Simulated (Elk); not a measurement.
## Eigenvalues along a path: a virtual crystal with nuclear charges 42.60

```
cell (Å)
  -1.5821 1.5821 1.5821
  1.5821 -1.5821 1.5821
  1.5821 1.5821 -1.5821
atom  nuclear charge  fractional position
  1  42.60  0.0000 0.0000 0.0000
```

This is a prototype cell at a chosen volume, and whether it is the ground state is a separate question.

Level of theory: DFT with PBE, scalar-relativistic, in Elk 11.2.3 (with local patches); a Γ-centred 17×17×17 k mesh, Fermi–Dirac smearing of 0.082 eV, R·Kmax = 7.5, lmax = 8, sphere radii Z=42.60 2.46 bohr, no spin polarisation. all-electron APW+lo with Dirac cores.

Fractional nuclear charges stand for the mean of neighbouring elements (virtual-crystal approximation).

Elk's basis wasn't converged run by run.

Path points, in fractions of the reciprocal vectors: Γ (0.000, 0.000, 0.000), H (0.500, -0.500, 0.500), N (0.000, 0.000, 0.500), P (0.250, 0.250, 0.250). The distance column jumps between branches of the path. Levels in eV from the Fermi level; bands 5 to 10, counted from the lowest band of the run. The gap is zero.

```
# k(1/Å) point b5 b6 b7 b8 b9 b10
0.000 Γ -7.47 -1.92 -1.92 -1.92 0.82 0.82
0.199 - -7.26 -1.92 -1.92 -1.83 0.59 0.91
0.397 - -6.67 -1.91 -1.91 -1.56 -0.06 1.16
0.596 - -5.79 -1.84 -1.84 -1.13 -0.96 1.49
0.794 - -4.83 -1.96 -1.62 -1.62 -0.56 1.91
0.993 - -4.11 -2.95 -1.20 -1.20 0.13 2.47
1.191 - -3.95 -3.82 -0.55 -0.55 0.87 3.43
1.390 - -4.54 -4.32 0.33 0.33 1.64 4.86
1.589 - -5.08 -4.89 1.36 1.36 2.27 6.55
1.787 - -5.40 -5.34 2.38 2.38 2.70 8.11
1.986 H -5.51 -5.51 2.86 2.86 2.86 8.80
2.186 - -5.38 -5.35 2.20 2.35 2.89 8.66
2.387 - -5.05 -4.88 0.80 1.18 2.97 8.18
2.587 - -4.67 -4.11 -0.66 0.06 3.10 7.31
2.788 - -4.57 -3.07 -1.93 -0.43 3.25 6.07
2.989 - -4.91 -2.91 -1.81 -0.10 3.38 4.55
3.189 - -5.32 -3.52 -0.35 0.52 2.91 3.47
3.390 N -5.48 -3.73 0.84 1.14 1.37 3.51
3.590 - -5.41 -3.65 0.35 0.97 1.30 3.08
3.791 - -5.27 -3.44 -0.81 0.72 1.17 2.07
3.992 - -5.33 -3.09 -1.80 0.46 0.87 1.05
4.192 - -5.89 -2.70 -2.10 -0.25 0.31 0.93
4.393 - -6.67 -2.30 -2.00 -1.14 0.41 0.87
4.593 - -7.26 -2.02 -1.92 -1.72 0.68 0.83
4.794 Γ -7.47 -1.92 -1.92 -1.92 0.82 0.82
4.996 - -7.25 -1.99 -1.99 -1.68 0.76 0.76
5.199 - -6.65 -2.25 -2.25 -0.98 0.65 0.65
5.401 - -5.78 -2.65 -2.65 0.20 0.65 0.65
5.603 - -4.78 -3.07 -3.07 0.79 0.79 1.80
5.806 - -3.79 -3.37 -3.37 1.00 1.00 3.71
6.008 - -3.49 -3.49 -3.00 1.20 1.20 5.71
6.210 - -3.41 -3.41 -2.61 1.38 1.38 7.62
6.412 - -3.19 -3.19 -2.79 1.47 1.47 9.10
6.514 P -3.05 -3.05 -3.05 1.48 1.48 9.18
6.615 - -3.35 -2.90 -2.90 1.47 1.47 9.19
6.817 - -3.92 -2.68 -2.68 1.36 1.36 9.30
7.019 - -4.14 -2.67 -2.67 1.25 1.25 9.39
7.222 - -3.83 -3.00 -3.00 1.25 1.25 9.44
7.424 - -3.61 -3.61 -2.93 1.47 1.47 9.58
7.626 - -4.33 -4.33 -1.52 1.85 1.85 9.57
7.829 - -4.95 -4.95 0.25 2.30 2.30 9.31
8.031 - -5.36 -5.36 2.02 2.70 2.70 8.96
8.233 H -5.51 -5.51 2.86 2.86 2.86 8.80
9.953 P -3.05 -3.05 -3.05 1.48 1.48 9.18
10.052 - -3.27 -3.12 -2.77 1.46 1.48 9.18
10.251 - -3.64 -3.57 -2.06 1.31 1.45 8.27
10.449 - -4.39 -3.71 -1.15 1.12 1.42 6.60
10.648 - -5.05 -3.74 -0.08 0.95 1.39 5.00
10.847 - -5.43 -3.73 0.85 0.93 1.37 3.73
10.946 N -5.48 -3.73 0.84 1.14 1.37 3.51
```

Timing: the Elk run behind this needed 32 s (wall time) on one thread of Arm Neoverse N1. Command: `OMP_NUM_THREADS=1 elk`. The host was shared with other jobs.
